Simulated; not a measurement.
# A free layer of Y2CO2

One table from this session's results is given with a row withheld; the runs are named, their logs left out.

Method: DFT PBE+D3(BJ), scalar-relativistic, plane waves, PAW.

## The starting structure

It takes space group P-3m1 (No. 164, trigonal). The conventional cell has a = 3.636 Å, b = 3.636 Å, c = 34.000 Å, α = 90.00°, β = 90.00°, γ = 120.00°. Y (site symmetry 3m) is surrounded by 3 O at 2.22 Å and 3 C at 2.54 Å. Around C (site symmetry -3m) lie 2 O at 2.15 Å and 6 Y at 2.54 Å. Around O (site symmetry 3m) lie 1 C at 2.15 Å and 3 Y at 2.22 Å.

Structure file:

```cif
data_structure
_symmetry_space_group_name_H-M 'P-3m1'
_symmetry_Int_Tables_number 164
_cell_length_a 3.6358
_cell_length_b 3.6358
_cell_length_c 34.0000
_cell_angle_alpha 90.000
_cell_angle_beta 90.000
_cell_angle_gamma 120.000
_cell_volume 389.24
loop_
_atom_site_label
_atom_site_type_symbol
_atom_site_symmetry_multiplicity
_atom_site_Wyckoff_symbol
_atom_site_fract_x
_atom_site_fract_y
_atom_site_fract_z
_atom_site_occupancy
Y1 Y 2 d 0.33333 0.66667 0.54200 1
C1 C 1 b 0.00000 0.00000 0.50000 1
O1 O 2 c 0.00000 0.00000 0.56313 1
```

This is the layer as relaxed in an earlier run (-9087.9707 eV a cell), gap on the mesh 1.69 eV, ionisation potential 4.51 eV, electron affinity 2.82 eV.

Set-up of the first run:

Input file input.yaml:

```yaml
crystal:
  lattice:
    - [3.708531001, 0.0, 0.0]
    - [-1.8542655005, 3.2116820576, 0.0]
    - [0.0, 0.0, 34.0]
  atoms:
    - { symbol: "Y", position: [0.3333333333, 0.6666666667, 0.5420022248] }
    - { symbol: "Y", position: [0.6666666667, 0.3333333333, 0.4579977752] }
    - { symbol: C, position: [0.0, 0.0, 0.5] }
    - { symbol: O, position: [0.0, 0.0, 0.5631326231] }
    - { symbol: O, position: [0.0, 0.0, 0.4368673769] }
  periodic: [true, true, false]
basis:
  ecutwfc: 420
kpoints:
  mp_grid: { grid: [9, 9, 1] }
  band_path:
    path:
      - [0, 0, 0]
      - [0.5, 0, 0]
      - [0.333333333333, 0.333333333333, 0]
      - [0, 0, 0]
    npoints: 8
hamiltonian:
  xc: pbe
  dispersion: d3bj
scf:
  occupations: { method: gaussian, width: 0.02 }
output:
  forces: true
  stress: true
  eigenvalues: true
relax:
  adjacent_minimum: "off"
  f_tol: 0.01
  max_steps: 40
```

Among the steps run: +2 % Biaxial strain; Biaxial strain: -2 %; +4 % Biaxial strain; -4 % Biaxial strain; +7 % Biaxial strain.

One table of the session follows, with a row left open; its other results are not shown here.

It belongs to the step «The sheet under biaxial strain». 

| strain (%) | energy (meV/cell) | thickness (Å) |
| --- | --- | --- |
| -4 | 319.4 | 4.430 |
| -2 | 77.6 | 4.354 |
| 0 | 0.0 | 4.293 |
| +2 | 72.2 | 4.247 |
| +4 | ? | ? |
| +7 | 797.6 | 4.171 |

Q: Estimate the row for strain (%) = +4 from the others.

Worked estimate for «energy (meV/cell)». A straight line through the neighbours (2, 72.2) and (7, 797.6) gives 72.2 + (797.6 − 72.2) × (4 − 2) / (7 − 2) = 362.4; a parabola fitted to 3 rows on both sides gives 268.9.

The run gave: energy (meV/cell): 277.4; thickness (Å): 4.211. In «energy (meV/cell)» the line misses by +85.0 and the parabola by -8.5.

Caveats from the session: Warnings in the runs' records: stress scf threshold loose.

Time and hardware: 8 of the runs behind this (inputs of 5 atoms) took 16 to 58 s of wall time each (median 32 s), on one thread (processor not recorded). For example: PBE+D3(BJ) cell relaxation, 16 s; PBE+D3(BJ) relaxation (5 runs), 30 to 34 s each; PBE+D3(BJ) single point, 58 s. This isn't a like-for-like benchmark. The program was a development build.
